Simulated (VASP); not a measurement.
InS, 4 atoms in the cell. The cell holds a sheet with vacuum, 4 atoms: a = 3.900 Å, b = 3.900 Å, c = 19.200 Å, α = 90.00°, β = 90.00°, γ = 120.00°. The cell was built by a generator and needn't be a form met in nature.

```yaml
Program: VASP 6.6.1
Task: single point
Functional: PBE
Dispersion: D3(BJ)
Potentials_or_basis: VASP PAW PBE potentials, release 64 (S, In_d)
Cutoff: 520 eV
k_mesh: 12 × 12 × 1
Occupations: gaussian, width 0.03 eV
Spin: no spin polarisation
Dipole_correction: yes
Further_INCAR_settings: ALGO = Fast; EDIFF = 1e-06; NBANDS = 27
```

Potentials or basis: VASP PAW PBE potentials, release 64 (S, In_d).

Command:

```console
$ cat potpaw_PBE.64/S/POTCAR potpaw_PBE.64/In_d/POTCAR > POTCAR
$ mpirun -np 1 vasp_std > vasp.out
```

Hardware: 1 thread of Intel(R) Xeon(R) Platinum 8488C (Sapphire Rapids), with other jobs on the host.

Question: Estimate the wall time of this run.

Answer: It took 3.9 min on 1 thread of Intel(R) Xeon(R) Platinum 8488C (Sapphire Rapids), on a shared host, peak memory 0.42 GiB. Counts: scf iterations 26, k points 19.
